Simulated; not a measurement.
**Relaxation of TiRh3**

Wanted: the geometry at rest of TiRh3 (a borrowed structure type, volume estimated), relaxing cell and atoms, and its electronic structure there.

All numbers below are computed with an electronic-structure code (DFT, r2SCAN, no spin polarisation, plane waves, PAW).

### 1 Geometry

Symmetry: Pm-3m, No. 221, cubic system. Conventional cell: a = 3.749 Å, b = 3.749 Å, c = 3.749 Å, α = 90.00°, β = 90.00°, γ = 90.00°. Rh (site symmetry 4/mmm) is surrounded by 8 Rh at 2.65 Å and 4 Ti at 2.65 Å. Around Ti (site symmetry m-3m) lie 12 Rh at 2.65 Å.

Structure file:

```cif
data_structure
_symmetry_space_group_name_H-M 'P 1'
_symmetry_Int_Tables_number 1
_cell_length_a 3.7494
_cell_length_b 3.7494
_cell_length_c 3.7494
_cell_angle_alpha 90.000
_cell_angle_beta 90.000
_cell_angle_gamma 90.000
_cell_volume 52.71
loop_
_atom_site_label
_atom_site_type_symbol
_atom_site_fract_x
_atom_site_fract_y
_atom_site_fract_z
_atom_site_occupancy
Rh1 Rh 0.00000 0.50000 0.50000 1
Rh2 Rh 0.50000 0.00000 0.50000 1
Rh3 Rh 0.50000 0.50000 0.00000 1
Ti1 Ti 0.00000 0.00000 0.00000 1
```

It starts from an earlier solution of the starting cell (checkpoint.read).

### 2 The walk to rest

input.yaml reads:

```yaml
crystal:
  lattice:
    - [3.749383, 0.0, 0.0]
    - [0.0, 3.749383, 0.0]
    - [0.0, 0.0, 3.749383]
  atoms:
    - { symbol: Rh, position: [0.0, 0.5, 0.5] }
    - { symbol: Rh, position: [0.5, 0.0, 0.5] }
    - { symbol: Rh, position: [0.5, 0.5, 0.0] }
    - { symbol: Ti, position: [0.0, 0.0, 0.0] }
  symmetry: { tolerance: 0.0003 }
kpoints:
  mp_grid: { grid: [9, 9, 9], shift: [0, 0, 0] }
magnetization:
  spin_polarized: false
scf:
  occupations: { method: methfessel_paxton, width: 0.2353 }
  lower_state_search: "off"
hamiltonian:
  pseudopotentials: { kind: paw }
  xc: r2scan
basis:
  ecutwfc: 500
  fft_grid_basis: typed
relax:
  max_steps: 80
  cell: { p_target: 0.0 }
  f_tol: 0.03
output:
  forces: true
  stress: true
  eigenvalues: true
  bader: true
  populations: true
  elf: true
  write_potential: true
  volumetric_format: npy
  dos:
    e_range: [-12, 8]
    de: 0.05
    projected: { site_lists: { Rh: [Rh], Ti: [Ti] } }
  write_density: true
checkpoint:
  read: saved_state
```

Launch:

```console
$ dft run input.yaml --threads 2 --pin off --max-ram 3584MiB --backend cpu --events-out ev --progress --plain --runs-dir out
```

Log (excerpt; [...] marks lines left out):

```text
Warning: RAYON_NUM_THREADS=2 ignored (pool sized by the plan → 2); use --threads N
[...]
Pseudopotentials: kind: paw
Pseudopotential: Rh, paw, valence charge 17, recommended cutoff 500 eV (meta_gga), Rh.paw
Pseudopotential: Ti, paw, valence charge 12, recommended cutoff 500 eV (meta_gga), Ti.paw
Functional definition: r2SCAN
[...]
Crystal: 4 atoms, lattice volume = 52.708 Å³
Basis set: ecut = 500 eV, 1357 PW (Γ), exchange–correlation on 120×120×120 points (64 copies of the dense FFT grid, shifted against one another)
Bands: 38, of which v1, the nominal top of the filled ones, is band 32 counted from 1 (31 counted from 0)
Symmetry: 48 space group operations
Space group: Pm-3m (ITA 221), of the structure as read, at distance tolerance 1.1e-3 Å
k-points: 35 of 729
[...]
SCF iter   1: F=—  HF=-21752.702792 eV  |F-HF|=—  |Δ(HF+E_count)|=         —  Δρ=5.94e-3  dr2=4.92e-3  dr2_τ=1.92e-2  ethr=8.70e-6  ⟨swp⟩=2.0  Hψ=6248  notcnv=0
[...]
relax step   1: F+E_penalty+E_count = -21752.74308209 eV  Δ(F+E_penalty+E_count) = +0.000e0 eV  max|allowed force component| = 2.319e-28 eV/Å  Δτ_max = 0.0000 Å  P = +16.164 GPa  Ω = 52.708 Å³  (7 SCF iters, dr2 threshold 1.00e-7 eV, accepted)
[...]
relax step   2: F+E_penalty+E_count = -21752.83539420 eV  Δ(F+E_penalty+E_count) = -9.231e-2 eV  max|allowed force component| = 2.176e-29 eV/Å  Δτ_max = 0.0000 Å  P = -8.080 GPa  Ω = 57.723 Å³  energy of the carried Pulay correction = -1.597e-3 eV  (9 SCF iters, dr2 threshold 4.00e-7 eV, accepted)
[...]
relax step   3: F+E_penalty+E_count = -21752.88686588 eV  Δ(F+E_penalty+E_count) = -5.147e-2 eV  max|allowed force component| = 6.837e-30 eV/Å  Δτ_max = 0.0000 Å  P = -0.897 GPa  Ω = 55.949 Å³  energy of the carried Pulay correction = -1.049e-3 eV  (7 SCF iters, dr2 threshold 4.00e-7 eV, accepted)
[...]
SCF iter   2: F=—  HF=-21752.887601 eV  |F-HF|=—  |Δ(HF+E_count)|=   1.30e-3  S|Δr|=    0.00e0  Δρ=1.38e-3  dr2=1.54e-3  dr2_τ=1.89e-4  ethr=3.67e-6  ⟨swp⟩=2.1  Hψ=1835  notcnv=0
```

### 3 More of the same log

Output, continued (excerpt; [...] marks lines left out):

```text
SCF iter   3: F=—  HF=-21752.887487 eV  |F-HF|=—  |Δ(HF+E_count)|=   1.14e-4  S|Δr|=    0.00e0  Δρ=1.89e-4  dr2=1.22e-5  dr2_τ=1.95e-6  ethr=2.45e-6  ⟨swp⟩=1.3  Hψ=1366  notcnv=0
[...]
relax step   4: F+E_penalty+E_count = -21752.88749118 eV  Δ(F+E_penalty+E_count) = -6.253e-4 eV  max|allowed force component| = 1.072e-29 eV/Å  Δτ_max = 0.0000 Å  P = -0.011 GPa  Ω = 55.751 Å³  energy of the carried Pulay correction = -9.867e-4 eV  (6 SCF iters, dr2 threshold 4.00e-7 eV, accepted)
[...]
relax step   5: F+E_penalty+E_count = -21752.88870284 eV  Δ(F+E_penalty+E_count) = -1.212e-3 eV  max|allowed force component| = 1.473e-29 eV/Å  Δτ_max = 0.0000 Å  P = +0.012 GPa  Ω = 55.751 Å³  stress off target by 1.15e-2 GPa  SCF on the basis re-selected at this cell (its energy is not [...]
SCF converged after 8 iterations
[...]
  cell:  # Å, volume = 55.7514 Å³
    - [3.8201916363369586, -1.5086451231033347e-33, 5.617295671129438e-34]
    - [-1.1234591342258875e-33, 3.8201916363369586, 0.0]
    - [6.259272319258516e-34, 0.0, 3.8201916363369586]
  atoms:
    - { symbol: Rh, position: [-3.0819950019309323e-34, 0.5, 0.5] }
    - { symbol: Rh, position: [0.5, -7.704987504824796e-35, 0.5] }
    - { symbol: Rh, position: [0.5, 0.5, -8.561097227589758e-36] }
    - { symbol: Ti, position: [2.397107223723439e-34, 8.561097227571759e-36, 2.568329168274203e-35] }
--- Löwdin populations: 4 sites ---
  site symbol       q [e]
     0     Rh     17.0243
     1     Rh     17.0243
     2     Rh     17.0243
     3     Ti     11.5256
  spilling = 0.006373 (of n_electrons = 63.000000)
--- Bader charges: 4 sites ---
  site symbol  charge [e]  shift [e]
     0     Rh     -0.5194     0.0013
     1     Rh     -0.5194     0.0013
     2     Rh     -0.5194     0.0013
     3     Ti      1.5582     0.0040
  estimated error of the sums over rays = 2.5e-4 e
```

It took 38 s on 2 threads of Arm Neoverse V1, shared host; peak memory 0.52 GiB.

Step by step:

```
step  energy from step 1 (eV/cell)  largest force component (eV/Å)  pressure (GPa)  volume (Å³)
   1                        0.0000                          0.0000           16.16        52.71
   2                       -0.0923                          0.0000           -8.08        57.72
   3                       -0.1438                          0.0000           -0.90        55.95
   4                       -0.1444                          0.0000           -0.01        55.75
   5                       -0.1456                          0.0000            0.01        55.75
```

Step 1 is the start. Step 5 repeats the geometry before on a plane-wave basis chosen anew for that cell, so the energy can jump there without any move; the table keeps such jumps.

| input's cell | before | after | change |
| --- | --- | --- | --- |
| a (Å) | 3.749 | 3.820 | +1.9 % |
| b (Å) | 3.749 | 3.820 | +1.9 % |
| c (Å) | 3.749 | 3.820 | +1.9 % |
| volume (Å³/atom) | 13.18 | 13.94 | +5.8 % |

### 4 Density of states

Counts of states in windows (eV from the Fermi level; tetrahedra), total and projected:

```
from    to  total  Rh s  Rh d  Ti d
-8.0  -7.0   0.07  0.04  0.00  0.00
-7.0  -6.0   0.34  0.21  0.02  0.00
-6.0  -5.0   2.70  0.61  1.69  0.17
-5.0  -4.0   6.88  0.49  5.54  0.54
-4.0  -3.0   4.65  0.12  4.10  0.31
-3.0  -2.0   5.53  0.28  4.70  0.38
-2.0  -1.0   6.51  0.28  5.36  0.74
-1.0   0.0   4.32  0.17  3.20  0.62
 0.0   1.0   2.56  0.08  1.94  0.36
 1.0   2.0   4.10  0.11  1.17  2.68
```

The bands computed are complete only to about 2.6 eV above the Fermi level.

### 5 Atomic charges

Gathered by element (positive charge: electrons given up): Löwdin charges also hold the electrons that the projection spills.

```
element  atoms  Bader charge (e)  Bader volume (Å³)  Löwdin charge (e)
     Rh      3             -0.52               15.6              -0.02
     Ti      1             +1.56                8.9              +0.47
```

Löwdin charges rest on a small set of atomic orbitals that misses 0.6 % of the electrons, so they need not add up to the cell's charge and can differ from Bader's even in sign.

### 6 Real-space fields

Maps in the plane spanned by b and c at height 0.000 along a (axes of the input's cell), one cell: b runs left to right (12 points from zero), c bottom to top (12 points), 90° apart. Near the nuclei they are pseudo-fields.

Valence density. Values in e/Å³, 12 rows by 12 columns:
```
 8.47  6.33  1.86  0.33  0.20  0.20  0.20  0.20  0.20  0.33  1.86  6.33
 2.85  1.86  0.57  0.28  0.26  0.28  0.29  0.28  0.26  0.28  0.57  1.86
 0.39  0.33  0.28  0.31  0.46  0.69  0.83  0.69  0.46  0.31  0.28  0.33
 0.18  0.20  0.26  0.46  1.19  3.19  4.35  3.19  1.19  0.46  0.26  0.20
 0.18  0.20  0.28  0.69  3.19  8.48 11.10  8.48  3.19  0.69  0.28  0.20
 0.18  0.20  0.29  0.83  4.35 11.10 15.00 11.10  4.35  0.83  0.29  0.20
 0.18  0.20  0.28  0.69  3.19  8.48 11.10  8.48  3.19  0.69  0.28  0.20
 0.18  0.20  0.26  0.46  1.19  3.19  4.35  3.19  1.19  0.46  0.26  0.20
 0.39  0.33  0.28  0.31  0.46  0.69  0.83  0.69  0.46  0.31  0.28  0.33
 2.85  1.86  0.57  0.28  0.26  0.28  0.29  0.28  0.26  0.28  0.57  1.86
 8.47  6.33  1.86  0.33  0.20  0.20  0.20  0.20  0.20  0.33  1.86  6.33
10.10  8.47  2.85  0.39  0.18  0.18  0.18  0.18  0.18  0.39  2.85  8.47
```

ELF. Ten even steps from '0' (0.01) to '9' (0.77):
```
477123332177
772133233127
111333333311
123357875332
333379997333
332389998323
333379997333
123357875332
111333333311
772133233127
477123332177
047113331174
```

Atoms within 0.2 Å of the plane, in fractions of b and c: Rh at (0.50, 0.50), Ti at (0.00, 0.00).

### 7 Outcome

| quantity | value |
| --- | --- |
| moves | 3 |
| energy gained | 36.1 meV/atom |
| largest move | 0.00 Å |
| space group (0.01 Å), before / after | Pm-3m / Pm-3m |
| cell | a = 3.820 Å, b = 3.820 Å, c = 3.820 Å, α = 90.00°, β = 90.00°, γ = 90.00° |
| volume | 13.94 Å³/atom (+5.8 %) |
| pressure at the end | 0.01 GPa |
| formation energy (elements from separate runs) | -0.67 eV/atom |
| character | metal |
| density of states, mean within 0.25 eV of the Fermi level | 3.6 per eV per cell |
| Bader charges | Rh -0.52, Ti +1.56 e |

What this shows: The volume grew by 5.8 %, and the atoms end where they began within the cell; the energy fell by 36.1 meV per atom. With 48 symmetry operations imposed, the end may be a saddle point towards distortions that break them. It is a metal; within 0.25 eV of the Fermi level the density of states averages 3.6 per eV per cell, mostly Rh d (62 %) and Ti d (21 %). By Bader's partition Ti gives up most (+1.56 e) and Rh takes most (-0.52 e). Set against separate runs on the elements (Rh fcc, Ti hcp), it forms at -0.67 eV per atom, which says nothing yet of rival compounds.

Limits of this run: wide smearing.
